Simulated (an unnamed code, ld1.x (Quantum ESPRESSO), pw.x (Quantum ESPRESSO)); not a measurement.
**Equation-of-state test of one TM potential (cerium)**

Ce, norm-conserving Troullier–Martins (Kleinman–Bylander form), made with ld1.x (Quantum ESPRESSO) 7.5 (PBEsol, scalar-relativistic). Core [Xe], reference 4f1 5d1 6s1 6p0 (charge +1). Waves: 6s (bound): rc 3.10 bohr; 6p (bound, empty): rc 4.20 bohr; 5d (bound): rc 2.75 bohr; 4f (bound): rc 1.75 bohr. Local part: all-electron potential smoothed inside 3.45 bohr (lloc = -2). Core correction: Bessel-smoothed model core inside 1.30 bohr.

Crystal test: bcc Ce in pw.x 7.5, no spin, 13³ k-points, Fermi–Dirac smearing 0.01 Ry, cutoffs 170/680 Ry. The reference is all-electron LAPW (unnamed code) with the same functional, mesh and smearing; V0 and B0 come from Birch–Murnaghan fits to the pressures at five volumes. Errors are pseudo minus all-electron; Δ is the rms difference of the E(V) curves that follow from these fits, minima aligned, over ±6 % about the mean V0. Mesh and smearing are coarse, so the numbers serve the comparison and aren't converged zero-temperature values; the lattice is a test structure that the element need not adopt. Spin polarisation and strong correlation are left out, which matters for this element.

```json
{"V (Å³/atom)": "23.915", "P all-electron (GPa)": "1.83", "P pseudo (GPa)": "-2.22"}
{"V (Å³/atom)": "24.545", "P all-electron (GPa)": "0.76", "P pseudo (GPa)": "-2.29"}
{"V (Å³/atom)": "25.174", "P all-electron (GPa)": "-0.15", "P pseudo (GPa)": "-2.40"}
{"V (Å³/atom)": "25.803", "P all-electron (GPa)": "-0.94", "P pseudo (GPa)": "-2.54"}
{"V (Å³/atom)": "26.433", "P all-electron (GPa)": "-1.61", "P pseudo (GPa)": "-2.72"}
```

All-electron: a0 = 3.687 Å (V0 = 25.06 Å³/atom), B0 = 34.7 GPa.

Pseudopotential: mean pressure error (GPa): -2.41. The pressure does not cross zero within the volumes sampled, so no fit is given. The largest radius (4.20 bohr) exceeds half the bond length (3.02 bohr), so the spheres overlap, which is one possible source of error among others. This is a poor potential for the solid. Atomic configuration tests: 1 of 7 tests not solved or not reliable. The logarithmic derivative shows an extra or strongly shifted pseudo pole above the reference energy (s near 0.38 Ry, p near 1.31 Ry).

At the middle volume, how do free energy and pressure move when the wave cutoff is lowered (ecutrho kept at four times it)?

```csv
cutoff (Ry),shift of F (meV/atom),shift of P (GPa)
76,+1886.4,-46.29
102,+149.6,-7.73
136,+1.2,-0.03
```

The run at the middle volume (84 k-points, 21 iterations) took about 1.9 min on one core of a shared host (Intel(R) Xeon(R) Platinum 8488C, 96 threads, 744 GiB, load 32).
